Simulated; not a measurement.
All numbers below come from DFT PBE, scalar-relativistic, plane waves, PAW. Settings: cutoff 420 eV, Γ-centred meshes spaced at most about 0.3 Å⁻¹, and about 0.25 Å⁻¹ or finer for metals (2π included), Gaussian smearing. No spin polarisation.

All energies are static (0 K, no zero-point motion).

Two forms of HfCl₆ were relaxed alike.

A.

Space group P3m1 (No. 156). a = 7.761 Å, b = 7.761 Å, c = 6.839 Å, α = 90.00°, β = 90.00°, γ = 120.00°
| atom | site | symmetry | x | y | z |
| --- | --- | --- | --- | --- | --- |
| Hf | 1a | 3m. | 0.0000 | 0.0000 | 0.1502 |
| Cl | 3d | .m. | 0.8380 | 0.1620 | 0.0361 |
| Cl | 1b | 3m. | 0.3333 | 0.6667 | 0.3422 |
| Cl | 1a | 3m. | 0.0000 | 0.0000 | 0.4888 |
| Cl | 1b | 3m. | 0.3333 | 0.6667 | 0.6351 |

B.

Space group R-3:H (No. 148). a = 7.347 Å, b = 7.347 Å, c = 16.213 Å, α = 90.00°, β = 90.00°, γ = 120.00°
```tsv
atom	site	symmetry	x	y	z
Hf	3a	-3.	0.0000	0.0000	0.0000
Cl	18f	1	0.7673	0.0775	0.0826
```

Task: Which would you expect to be lower, and how large is the difference?

Result: A is lower, by 215 meV/atom. A has space group P3m1 (No. 156), 51.0 Å³/atom and a gap of 2.73 eV on its mesh; B has space group R-3 (No. 148), 36.1 Å³/atom and no gap. Counting Cl atoms around Hf (those within 1.25 times the shortest such distance or 1.15 times the sum of covalent radii, 1.27 where that leaves under three), A has Hf 4 and B has Hf 6. A holds Cl–Cl pairs (shortest 2.00 Å); in B the shortest Cl–Cl distance is 2.97 Å. Both come from invented guesses. The lowest form computed isn't among them: it has space group P1 (No. 1), 40.5 Å³/atom and lies 41 meV/atom below the best shown.

Weakly bound directions are ill-defined at this level, which has no dispersion term (P3m1, R-3), and this can change margins and order among such cells. These runs have no spin–orbit coupling, which can matter for Hf. Kohn–Sham gaps at this level usually fall short of measured ones. Cells relaxed within their symmetry can be saddle points. Some candidate types were left out of the draw beforehand, so a known form may be missing.
